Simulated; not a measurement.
Method: DFT PBE, scalar-relativistic, plane waves, PAW. Settings: cutoff 420 eV, Γ-centred meshes spaced at most about 0.3 Å⁻¹, and about 0.25 Å⁻¹ or finer for metals (2π included), Gaussian smearing. No spin polarisation.

These are static total energies at zero pressure.

Problem. Which of these relaxed structures of LiBe4 is the lowest in energy?
A.

Space group Fmmm (No. 69). a = 2.606 Å, b = 3.575 Å, c = 18.838 Å, α = 90.00°, β = 90.00°, γ = 90.00°
| atom | site | symmetry | x | y | z |
| --- | --- | --- | --- | --- | --- |
| Li | 4a | mmm | 0.0000 | 0.0000 | 0.0000 |
| Be | 8i | mm2 | 0.0000 | 0.0000 | 0.3900 |
| Be | 8i | mm2 | 0.5000 | 0.0000 | 0.2967 |

B.

Space group R-3m:H (No. 166). a = 3.677 Å, b = 3.677 Å, c = 22.213 Å, α = 90.00°, β = 90.00°, γ = 120.00°
```csv
atom,site,symmetry,x,y,z
Li,6c,3m,0.3333,0.6667,0.7194
Be,6c,3m,0.3333,0.6667,0.9224
Be,6c,3m,0.6667,0.3333,0.6857
Be,6c,3m,0.6667,0.3333,0.8824
Be,6c,3m,0.3333,0.6667,0.8250
```

Solution. B. The other, A, lies 31 meV/atom higher. Counting all near atoms (those within 1.25 times the shortest distance at each site; a plus sign parts nearer from farther groups; a slash parts the counts of unlike sites): B has Li 14, Be 11/14; A has Li 4+10, Be 6+6/8+6. Both come from invented guesses. Even the lowest of the cells shown lies +0.10 eV/atom against the elements.

Cells relaxed within their symmetry can be saddle points. Some types were kept out of the candidates beforehand, so the set may lack a known form.
